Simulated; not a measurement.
Input

```yaml
crystal:
  lattice:
    - [5.0195555627, 0.0, 0.0]
    - [-2.5097777813, 4.347062633, 0.0]
    - [0.0, 0.0, 3.0769875599]
  atoms:
    - { symbol: Hf, position: [0.0, 0.0, 0.0] }
    - { symbol: Hf, position: [0.3333333333, 0.6666666667, 0.5] }
    - { symbol: Hf, position: [0.6666666667, 0.3333333333, 0.5] }
hamiltonian:
  xc: revpbe
  pseudopotentials:
    kind: paw
    paw:
      Hf: "pseudopotentials/Hf.paw"
basis:
  ecutwfc: 420
  fft_grid_basis: typed
kpoints:
  mp_grid: { grid: [7, 7, 10], shift: [0, 0, 0] }
magnetization:
  spin_polarized: false
scf:
  occupations: { method: fermi_dirac, width: 0.1 }
relax:
  max_steps: 60
  f_tol: 0.01
  cell: {}
output:
  write_density: true
  write_potential: true
  elf: true
  volumetric_format: npy
```

and its output:

```
Engine: dft, x86_64-unknown-linux-gnu
Pseudopotentials: kind: paw
Pseudopotential: Hf, paw, valence charge 26, recommended cutoff 420 eV (normal) 
Functional definition: revPBE
  parameter kappa = 1.245
  parameter beta = 0.06672455060314922
  exchange = pbe_x(kappa = kappa, mu = beta*pi^2/3)
  correlation = pbe_c(beta = beta)
Crystal: 3 atoms, lattice volume = 67.141 Å³
Basis set: ecut = 420 eV, 1301 PW (Γ), exchange–correlation on 72×72×48 points (8 copies of the dense FFT grid, shifted against one another)
Bands: 47, of which v1, the nominal top of the filled ones, is band 39 counted from 1 (38 counted from 0)
Symmetry: 24 space group operations
Space group: P6/mmm (ITA 191), of the structure as read, at distance tolerance 4.1e-5 Å
k-points: 48 of 490
Non-local potential: Hf, projectors of the file, l = 0: 3, l = 1: 2, l = 2: 2, l = 3: 3
PAW form: soft (Blöchl's): semilocal exchange-correlation on the pseudo side does not see the compensation charge
PAW frozen core: Hf, regenerated for the run's functional, and the local potential with it (the file was generated under x = pbe(κ = 0.804, μ = 0.2195149727645171), c = pbe(β = 0.06672455060314922))
PAW one-centre angular grid: Hf, 590 points (default); XC on 64 Gauss nodes
Initial density: superposition of atomic densities (neutral atoms: chi_scale 0, normalization atom), corrected by the library's trained network
Initial wavefunctions: pseudopotential atomic-orbital guess
Functional: x = revpbe(κ = 1.245, μ = 0.2195149727645171), c = pbe(β = 0.06672455060314922)
SCF iter   1: F=—  HF=-47190.539767 eV  |F-HF|=—  |Δ(HF+E_count)|=         —  Δρ=1.03e-2  dr2=2.07e-1  ethr=1.77e-3  ⟨swp⟩=4.8  Hψ=6708  notcnv=0
SCF iter   2: F=—  HF=-47190.512760 eV  |F-HF|=—  |Δ(HF+E_count)|=   2.70e-2  Δρ=4.52e-3  dr2=2.74e-2  ethr=2.65e-4  ⟨swp⟩=1.0  Hψ=2642  notcnv=0
SCF iter   3: F=—  HF=-47190.508972 eV  |F-HF|=—  |Δ(HF+E_count)|=   3.79e-3  Δρ=1.87e-3  dr2=3.77e-3  ethr=3.51e-5  ⟨swp⟩=2.0  Hψ=3492  notcnv=0
SCF iter   4: F=—  HF=-47190.507153 eV  |F-HF|=—  |Δ(HF+E_count)|=   1.82e-3  Δρ=1.14e-3  dr2=1.23e-3  ethr=4.84e-6  ⟨swp⟩=2.0  Hψ=4157  notcnv=0
SCF iter   5: F=—  HF=-47190.507111 eV  |F-HF|=—  |Δ(HF+E_count)|=   4.21e-5  Δρ=3.34e-4  dr2=7.32e-5  ethr=1.57e-6  ⟨swp⟩=2.0  Hψ=4133  notcnv=0
SCF iter   6: F=—  HF=-47190.507076 eV  |F-HF|=—  |Δ(HF+E_count)|=   3.48e-5  Δρ=9.48e-5  dr2=3.93e-6  ethr=9.38e-8  ⟨swp⟩=2.1  Hψ=4148  notcnv=0
SCF iter   7: F=—  HF=-47190.507065 eV  |F-HF|=—  |Δ(HF+E_count)|=   1.12e-5  Δρ=5.67e-5  dr2=1.35e-6  ethr=5.04e-9  ⟨swp⟩=3.0  Hψ=4541  notcnv=0
SCF iter   8: F=—  HF=-47190.507065 eV  |F-HF|=—  |Δ(HF+E_count)|=   4.92e-7  Δρ=1.82e-5  dr2=2.80e-7  ethr=1.73e-9  ⟨swp⟩=2.0  Hψ=4096  notcnv=0
...
SCF converged after 7 iterations
Free energy (F): -47190.517675 eV
Harris-Foulkes:  -47190.517675 eV  (|F-HF|=7.28e-12)
Internal energy: -47190.431233 eV  (E = F + TS)
E sigma→0 (E₀):  -47190.474454 eV
Entropy (-TS):   -0.086442 eV (-28.814 meV/atom)
Fermi energy:    19.407242 eV
--- Per-component energies (eV) ---
  E_band       = 76.821184
  E_kinetic    = 1270.845467
  E_local      = -15396.054134  (includes V_loc(G=0)·N_el)
  E_nonlocal   = -3736.942096
  E_hartree    = 7233.209262
  E_xc         = -900.595320
  E_vxc        = -797.450029  (∫ρ·V_xc dr)
  E_paw        = -20808.462856  (= ΣΔE_a)
  E_vpaw       = 4270.003351  (= ΣTr[D̂ρ^β])
  E_aug_tail   = -0.000004  (compensation charges beyond the density's cutoff)
  E_ewald      = -14852.035046
  E_core_change = -0.396505  (= ΣΔE_core)
  E_smearing   = -0.086442  (= −TS)
  E_closure    = 0.000000  (closes the sum)
  Σ components = -47190.517675   (vs F -47190.517675, Δ=0.00e0)
--- Forces (eV/Å), atoms counted from 1 ---
  atom   1  Hf    -0.00000000     0.00000000     0.00000000
  atom   2  Hf    -0.00000000     0.00000000    -0.00000000
  atom   3  Hf     0.00000000    -0.00000000     0.00000000
  max |Σ_I F_I| component: 1.85e-17 eV/Å
--- Stress (GPa, compression-positive) ---
        0.000209      -0.000000       0.000000
       -0.000000       0.000209      -0.000000
        0.000000      -0.000000      -0.011147
  P = ⅓ Tr σ = -0.0036 GPa (-0.036 kbar)
--- Band table (eV; the first three rows and the last of 48) ---
  k-point 0: bands = ["-42.6113", "-42.3304", "-42.2408", "-11.3373", "-11.3373", "-11.2913", "-11.2913", "-10.9664", "-10.7548", "-10.6662", "-10.6126", "-10.6126", "7.4097", "7.4128", "7.4539", "7.4539", "7.4603", "7.4603", "7.4950", "7.7080", "7.7147", "7.7147", "7.7204", "7.7475", "7.7475", "7.7484", "7.7484", "7.7544", "7.7604", "7.7604", "7.7900", "7.8053", "7.8058", "12.2966", "17.0260", "18.7552", "18.7552", "18.7775", "18.7775", "18.7991", "20.5152", "21.5217", "21.5217", "22.2687", "22.2687", "22.3099", "22.3099"]
  k-point 1: bands = ["-42.6088", "-42.3282", "-42.2386", "-11.3274", "-11.3274", "-11.2854", "-11.2854", "-11.0099", "-10.8082", "-10.7112", "-10.6137", "-10.6137", "7.4101", "7.4131", "7.4570", "7.4570", "7.4594", "7.4594", "7.4898", "7.7083", "7.7179", "7.7179", "7.7204", "7.7465", "7.7465", "7.7490", "7.7509", "7.7509", "7.7597", "7.7597", "7.7846", "7.8053", "7.8058", "12.5291", "17.2826", "18.5677", "18.5677", "18.6621", "18.6621", "19.1894", "20.7700", "21.3814", "21.3814", "22.1148", "22.1148", "22.5936", "22.5936"]
  k-point 2: bands = ["-42.6023", "-42.3225", "-42.2326", "-11.3007", "-11.3007", "-11.2700", "-11.2700", "-11.1214", "-10.9467", "-10.8275", "-10.6173", "-10.6173", "7.4110", "7.4138", "7.4571", "7.4571", "7.4653", "7.4653", "7.4768", "7.7092", "7.7206", "7.7262", "7.7262", "7.7356", "7.7438", "7.7438", "7.7553", "7.7553", "7.7600", "7.7600", "7.7711", "7.8054", "7.8058", "13.1870", "17.8865", "18.0976", "18.0976", "18.3624", "18.3624", "20.3262", "21.2655", "21.2655", "21.5320", "21.7224", "21.7224", "23.1250", "23.1250"]
  k-point 47: bands = ["-42.5851", "-42.2707", "-42.2540", "-11.5348", "-11.3828", "-11.3253", "-11.1620", "-11.0988", "-11.0740", "-11.0011", "-10.8618", "-10.5513", "7.4115", "7.4132", "7.4481", "7.4483", "7.4485", "7.4878", "7.4879", "7.7125", "7.7160", "7.7209", "7.7384", "7.7451", "7.7459", "7.7495", "7.7530", "7.7535", "7.7669", "7.7681", "7.7806", "7.7828", "7.7858", "16.1863", "16.9765", "17.8887", "18.0311", "18.3069", "18.4262", "19.7003", "20.5526", "20.5671", "20.8292", "22.0231", "22.7659", "24.1583", "25.6987"]
--- Relaxed structure (4 steps of the walk, 3 accepted, 1 SCFs on fresh bases) ---
  F+E_penalty+E_count = -47190.51767527 eV   max|allowed force component| = 1.009e-16 eV/Å   (the final SCF, on the basis selected at the relaxed cell)
  cell:  # Å, volume = 68.3036 Å³
    - [5.028061607958324, -2.891644680496975e-11, -2.576749634752483e-34]
    - [-2.5140308039541197, 4.354429084299599, 2.3183120371551e-34]
    - [-1.5795475260820953e-34, 1.215036558524689e-34, 3.1196908109375747]
  atoms:
    - { symbol: Hf, position: [-1.3242928156882446e-35, -6.768692376966137e-36, 1.82014955219159e-36] }
    - { symbol: Hf, position: [0.3333333333333333, 0.6666666666666666, 0.5000000000000001] }
    - { symbol: Hf, position: [0.6666666666666666, 0.3333333333333333, 0.5000000000000001] }
```

Cost: the revPBE relaxation behind this (3 atoms in its input) took 20 s of wall time on 2 threads of AMD EPYC 7R43 (Zen 3). The host was shared, so the time is rough. The program was a development build.
